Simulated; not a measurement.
A generator proposed this cell of EuH₄.

Space group I4/m (No. 87). a = 5.563 Å, b = 5.563 Å, c = 3.490 Å, α = 90.00°, β = 90.00°, γ = 90.00°
| atom | site | symmetry | x | y | z |
| --- | --- | --- | --- | --- | --- |
| Eu | 2a | 4/m.. | 0.0000 | 0.0000 | 0.0000 |
| H | 8h | m.. | 0.2000 | 0.6000 | 0.0000 |

All numbers below come from DFT PBE, scalar-relativistic, plane waves, PAW. Cutoff 420 eV; k points 6×6×6 on the computed 5-atom cell (Γ-centred); Gaussian smearing, width 0.10 eV; collinear spin from starting moments 7.0 0.0 0.0 0.0 0.0 μB.

Formation energies are uncorrected and refer to the elements' standard structures at the same level (H₂ as a molecule).

Q: How far from equilibrium is it?

A: The pressure is -8.3 GPa (the mean over three directions, positive in compression), the largest force is 0.48 eV/Å, and the energy is +0.23 eV/atom against the elements. The shortest distance is 2.48 Å.

Q: Is it a good guess?

A: A rough one: relaxing gains about 0.35 eV/atom (the start's value is from the coarse mesh, so the gain is rough) in 16 ionic steps and ends at −0.12 eV/atom on the finer mesh. The symmetry goes from I4/m (No. 87) to I4/mmm (No. 139). The volume per atom shrinks by 24.0 %, from 10.8 to 8.2 Å³. The shortest distance goes from 2.48 Å (Eu–H and H–H) to 1.50 Å (H–H). Conventional cell: a = 4.455 Å, c = 4.139 Å. Around Eu lie 8 H at 2.32 Å and 8 H at 2.52 Å; around H lie 2 H at 1.50 Å, 1 H at 2.12 Å, 2 Eu at 2.32 Å, 1 H at 2.34 Å and 2 Eu at 2.52 Å.

The last run used collinear spin, a 12×12×12 mesh for its 5-atom cell and Gaussian smearing of 0.10 eV. With hydrogen, zero-point motion can shift formation energies by some tens of meV/atom. The 4f shell of Eu is treated without a Hubbard U, which places its levels poorly. The magnetic state reached may not be the lowest. The relaxation can't lower the symmetry of the start, and the grade says only how near the guess is to its own end. A structure relaxed within its symmetry needn't be a true minimum. Another cell of EuH4 relaxed alike, in I4/mmm, lies 149 meV/atom lower, so this cell isn't the stable form at this level.

Wall times with 5 atoms in the input, where recorded: PBE single point, 5.5 s; PBE cell relaxation (3 runs), 30 to 59 s each. They ran on one thread of Intel Xeon 6975P-C (Granite Rapids). Launch command: `dft run input.yaml --threads 1 --pin off --max-ram 2560MiB --backend cpu --events-out ev --progress --plain --runs-dir out`. The times give a sense of scale, and aren't a controlled comparison. The hosts were shared, so the times are rough. The program was a development build.
